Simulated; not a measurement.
## Two states of LiMgCrH₂C₂O₄

```xyz
11
Lattice="2.7965 0.0120 0.0102 -1.3878 2.4137 -0.0056 0.1205 -0.0061 32.8656" Properties=species:S:1:pos:R:3 pbc="T T T"
H    -0.5418    1.0847   10.2719
O    -0.5401    1.0774   11.1301
Mg    0.8511    0.2830   12.2186
O     0.8678    1.9191   13.2867
H     0.8626    1.8812   14.1602
C     0.8874    1.8830   16.4595
C    -0.5217    1.0933   16.4636
O     1.0816    2.3593   27.8147
O    -0.3065    1.5310   30.6316
Li    1.0857    0.7149   29.2157
Cr    1.0853    2.3496   31.7698
```

Method: r2SCAN, with U_eff = 4.95 eV on Cr d (all-electron-ortho-atomic projectors); PAW, plane waves to 500 eV, 7×7×1 (shifted by 0.5, 0, 0.5 steps) mesh, fermi-dirac occupations (width 0.1 eV), atoms fixed.

State A: O8 up, Cr11 up (collinear spin). State B: O8 down, Cr11 up (collinear spin).

Question: Compare the two self-consistent states.

Answer: State B is lower by 76.6 meV an atom at zero smearing; in free energy at this smearing B lies -77.2 meV an atom from A.

| state | free energy (meV/atom) | largest moment in a small sphere (μB) | net moment (μB/cell) | gap on mesh (eV) | pressure (GPa) | largest force (eV/Å) |
| --- | --- | --- | --- | --- | --- | --- |
| A | 77.2 | 2.00 | 3.81 | metal | 0.6 | 7.01 |
| B | 0.0 | 3.05 | 2.77 | metal | 1.9 | 7.00 |

Origin: two films stacked, so it need not be a known compound. Caveats: the exchange-correlation potential is rough where the density is thin; another magnetic order, which this cell may not hold, can open a gap; the k mesh is coarse if the cell is a metal; atoms or cell far from equilibrium.

Time and hardware: of two timed runs behind this (inputs of 11 atoms), the shorter took 2.1 min of wall time and the longer 2.5 min, on 2 threads (processor not recorded). The program was a development build.
